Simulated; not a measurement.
Input and command of a calculation (plane waves; scalar-relativistic PAW potentials unless the input names others):

```yaml
crystal:
  lattice:
    - [5.4578047357, 0.0, 0.0]
    - [-2.7289023678, 4.72659755, 0.0]
    - [0.0, 0.0, 3.4044331923]
  atoms:
    - { symbol: Tl, position: [0.0, 0.0, 0.0] }
    - { symbol: In, position: [0.3333333333, 0.6666666667, 0.5] }
    - { symbol: In, position: [0.6666666667, 0.3333333333, 0.5] }
basis:
  ecutwfc: 420
kpoints:
  mp_grid: { grid: [10, 10, 11] }
hamiltonian:
  xc: pbe
scf:
  occupations: { method: gaussian, width: 0.1 }
  initial_density: { chi_scale: 0.0 }
output:
  forces: true
  eigenvalues: true
  stress: true
```

```bash
dft run input.yaml --threads 1 --pin off --max-ram 2560MiB --backend cpu --events-out ev --progress --plain --runs-dir out
```

Abridged log:
```
Basis set: ecut = 420 eV, 1721 PW (Γ), exchange–correlation on 80×80×48 points (8 copies of the dense FFT grid, shifted against one another)
Bands: 24, of which v1, the nominal top of the filled ones, is band 20 counted from 1 (19 counted from 0)
Symmetry: 24 space group operations
k-points: 84 of 1100
SCF iter   1: F=—  HF=-22639.886124 eV  |F-HF|=—  |Δ(HF+E_count)|=         —  Δρ=1.21e-2  dr2=1.85e-1  ethr=3.10e-3  ⟨swp⟩=5.9  Hψ=8960  notcnv=0
SCF iter   2: F=—  HF=-22639.831897 eV  |F-HF|=—  |Δ(HF+E_count)|=   5.42e-2  Δρ=7.58e-3  dr2=6.35e-2  ethr=4.75e-4  ⟨swp⟩=3.0  Hψ=4218  notcnv=0  defer=27
SCF iter   3: F=—  HF=-22639.818704 eV  |F-HF|=—  |Δ(HF+E_count)|=   1.32e-2  Δρ=2.14e-3  dr2=4.23e-3  ethr=1.63e-4  ⟨swp⟩=2.6  Hψ=3623  notcnv=0  defer=27
SCF iter   4: F=—  HF=-22639.818498 eV  |F-HF|=—  |Δ(HF+E_count)|=   2.06e-4  Δρ=4.00e-4  dr2=1.20e-4  ethr=1.08e-5  ⟨swp⟩=2.0  Hψ=3503  notcnv=0  defer=28
SCF iter   5: F=—  HF=-22639.818561 eV  |F-HF|=—  |Δ(HF+E_count)|=   6.29e-5  Δρ=1.36e-4  dr2=1.34e-5  ethr=3.08e-7  ⟨swp⟩=2.0  Hψ=3628  notcnv=0  defer=28
SCF iter   6: F=—  HF=-22639.818565 eV  |F-HF|=—  |Δ(HF+E_count)|=   3.48e-6  Δρ=3.78e-5  dr2=1.42e-6  ethr=3.43e-8  ⟨swp⟩=2.0  Hψ=3553  notcnv=0  defer=28
SCF iter   7: F=-22639.818566 eV  HF=-22639.818566 eV  |F-HF|=1.64e-9  |Δ(HF+E_count)|=   9.38e-7  Δρ=8.99e-6  dr2=8.50e-8  ethr=2.56e-10  ⟨swp⟩=5.5  Hψ=9889  notcnv=0
SCF 1 converged in 7 iterations: F = -22639.818566 eV  dr2 = 8.50e-8
SCF converged after 7 iterations
Free energy (F): -22639.818566 eV
Harris-Foulkes:  -22639.818566 eV  (|F-HF|=1.64e-9)
Internal energy: -22639.811193 eV  (E = F + TS)
E sigma→0 (E₀):  -22639.814879 eV
Entropy (-TS):   -0.007373 eV (-2.458 meV/atom)
Fermi energy:    9.195673 eV
--- Forces (eV/Å), atoms counted from 1 ---
  atom   1  Tl     0.00000000     0.00000000     0.00000000
  atom   2  In     0.00000000     0.00000000     0.00000000
  atom   3  In     0.00000000     0.00000000     0.00000000
--- Stress (GPa, compression-positive) ---
        0.140892       0.000000       0.000000
        0.000000       0.140892       0.000000
        0.000000       0.000000      -0.226663
  P = ⅓ Tr σ = 0.0184 GPa (0.184 kbar)
```

Apart from outputs, empty bands and the relaxation, which only the reference makes, the input differs from a reference run on usual settings in kpoints.mp_grid.grid: [12, 12, 14] → [10, 10, 11]; scf.initial_density.chi_scale: not typed → 0.0. The reference, at the same geometry, ended its own course with pressure -0.01 GPa, largest force 0.000 eV/Å, no gap on the mesh. This run converged in 7 SCF iterations with an energy at zero smearing 0.56 meV/atom below the reference's, pressure 0.02 GPa, largest force 0.000 eV/Å, no gap on the mesh. Its k mesh is looser than usual, yet energy, pressure and forces hardly moved.

It took 4.7 s on 1 thread of Intel(R) Xeon(R) 6975P-C (Granite Rapids), on a shared host, peak memory 0.44 GiB.